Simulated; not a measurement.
**Al3Sb2N (ordering on zincblende) by several functionals**

All numbers come from an electronic-structure code. The cell comes from a prototype generator: it can be a known phase or a hypothetical one. No magnetic order is allowed.

The cell is an ordered 6-atom cell of Al3Sb2N on the zincblende lattice (Imm2); cell and atoms were relaxed with r2SCAN. Space group Imm2 (No. 44), orthorhombic; conventional cell a = 3.891 Å, b = 11.972 Å, c = 5.453 Å, 21.17 Å³ an atom. Around N lie 4 Al at 1.88–2.12 Å; around Al lie 2 N at 2.12 Å and 2 Sb at 2.67 Å; around Sb lie 4 Al at 2.63–2.67 Å; around Al lie 1 N at 1.88 Å and 3 Sb at 2.63–2.67 Å.

```cif
data_structure
_symmetry_space_group_name_H-M 'Imm2'
_symmetry_Int_Tables_number 44
_cell_length_a 3.8911
_cell_length_b 11.9720
_cell_length_c 5.4531
_cell_angle_alpha 90.000
_cell_angle_beta 90.000
_cell_angle_gamma 90.000
_cell_volume 254.03
loop_
_atom_site_label
_atom_site_type_symbol
_atom_site_symmetry_multiplicity
_atom_site_Wyckoff_symbol
_atom_site_fract_x
_atom_site_fract_y
_atom_site_fract_z
_atom_site_occupancy
N1 N 2 a 0.00000 0.00000 0.99925 1
Al1 Al 2 b 0.50000 0.00000 0.15558 1
Sb1 Sb 4 d 0.00000 0.33772 0.99094 1
Al2 Al 4 d 0.50000 0.36929 0.30665 1
```

Relaxed lattice by functional, symmetry kept:
```tsv
functional	k mesh	a (Å)	b (Å)	c (Å)	volume (Å³/atom)
PBE	8×8×8	3.894	12.054	5.509	21.55
r2SCAN	8×8×8	3.891	11.972	5.453	21.17
```

On this one geometry the levels give:
```
  level  k mesh             gap (eV)  kind  edges  least direct gap (eV)
    PBE   8×8×8  none (overlap 0.56)     –      –                      –
PBE+SOC   8×8×8  none (overlap 0.55)     –      –                      –
 r2SCAN   8×8×8  none (overlap 0.44)     –      –                      –
  HSE06   4×4×4  none (overlap 0.30)     –      –                      –
```
All runs use a smearing of 0.02 eV.
Wave cutoffs: 420 eV, 500 eV (r2SCAN).
Points off the special ones are mesh points or PBE's searched band edges, reused at the other levels.

HSE06 gives no gap: the lowest nominally empty band dips 0.30 eV below the top of the last filled one (its bottom at Σ₀–Γ (0.80 of the way from Σ₀), the top at Γ–X (0.50 of the way from Γ)), so the cell is a metal or semimetal at this level. (A hybrid can keep a metallic filling that it started from; no other start was tried.) PBE+SOC gives no gap: the lowest nominally empty band dips 0.55 eV below the top of the last filled one (its bottom at Σ₀–Γ (0.80 of the way from Σ₀), the top at k = (1/8, -3/8, 3/8)), so the cell is a metal or semimetal at this level.

No level opens a gap.

Only the levels marked +SOC include spin-orbit coupling.

Coordinates of k points refer to the reciprocal vectors of the primitive cell of the runs.

Time and hardware: 6 timed runs behind this (inputs of 6 atoms) took 14 s to 2.2 min of wall time each (median 35 s), on 2 threads of AMD EPYC 7R13 (Zen 3), plus one NVIDIA H100 GPU for 2 of the runs. Of these: PBE band structure, 21 s on 2 threads; r2SCAN single point, 31 s on 2 threads; HSE06 single point, 38 s on one NVIDIA H100 GPU, with 2 threads; PBE relaxation, 1.8 min on 2 threads; r2SCAN relaxation, 2.2 min on 2 threads. Launch command of the longest: `dft run input.yaml --threads 2 --pin off --max-ram 29491MiB --backend cpu --events-out ev --progress --plain --runs-dir out`. Each time covers all that its run computed. The hosts were shared, so the times are rough. The program was a development build.
